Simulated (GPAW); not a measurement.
Wanted: an ASE script for a GPAW 26.7.0 run.

```
Task                : relaxation of cell and atoms
Functional          : PBE
Dispersion          : D3(op)
Potentials or basis : GPAW PAW data sets (gpaw-data 1.2.1)
Cutoff              : 600 eV
Basis               : pw
k mesh              : 8 × 8 × 8
Occupations         : fermi-dirac, width 0.05 eV
Spin                : no spin polarisation
Maxiter             : 150
Optimizer           : BFGS
Fmax                : 0.02 eV/Å
Max steps           : 60
Convergence         : density=1e-05 forces=0.0001
```

The structure of TiSe lies in POSCAR:

```
TiSe
1.0
    3.2035900000      0.0000000000      0.0000000000
    0.0000000000      3.2035900000      0.0000000000
    0.0000000000      0.0000000000      3.2035900000
Ti Se
1 1
Direct
    0.0000000000      0.0000000000      0.0000000000
    0.5000000000      0.5000000000      0.5000000000
```

The cell was built by a generator and needn't be a form met in nature.

The input as run:

run.py

```python
from ase.calculators.mixing import SumCalculator
from ase.filters import FrechetCellFilter
from ase.io import read, write
from ase.optimize import BFGS
from dftd3.ase import DFTD3
from gpaw import GPAW, PW

atoms = read('POSCAR')

calc = GPAW(mode=PW(600),
            xc='PBE',
            kpts={'size': (8, 8, 8), 'gamma': True},
            occupations={'name': 'fermi-dirac', 'width': 0.05},
            nbands=19,
            convergence={'density': 1e-05, 'forces': 0.0001},
            maxiter=150,
            txt='gpaw.txt')
atoms.calc = SumCalculator([calc, DFTD3(method='pbe', damping='d3op')])
opt = BFGS(FrechetCellFilter(atoms), trajectory='relax.traj', logfile='-')
done = opt.run(fmax=0.02, steps=60)
calc.write('gs.gpw')
write('result.traj', atoms)
print('Converged:', done)
print('Cell:', atoms.cell.cellpar().round(4))
print('Volume:', round(atoms.get_volume(), 4))
print(atoms.get_scaled_positions().round(5))
```

Potentials or basis: GPAW PAW data sets (gpaw-data 1.2.1), pw.

Run with:

```console
$ OMP_NUM_THREADS=1 python run.py
```

Results of the run:

The relaxed volume is 15.98 Å³/atom, the relaxed cell is a = 3.173 Å, b = 3.173 Å, c = 3.173 Å, α = 90.00°, β = 90.00°, γ = 90.00° and the space group after relaxing (to 0.05 Å) is Pm-3m (No. 221). The energy gained by relaxing is 3.0 meV/atom and the ionic steps are 3. The pressure after relaxing is 0.1 GPa, the band gap on the k mesh is none (metal or under the smearing width) and the dispersion energy per atom is -0.432 eV.

Caveat: the real-space grid changes only in steps as the cell moves; pairwise dispersion overbinds metals, which lowers pressure and volume.

Run time: 27 s on 1 thread of Arm Neoverse V2, with other jobs on the host, peak memory 0.19 GiB.
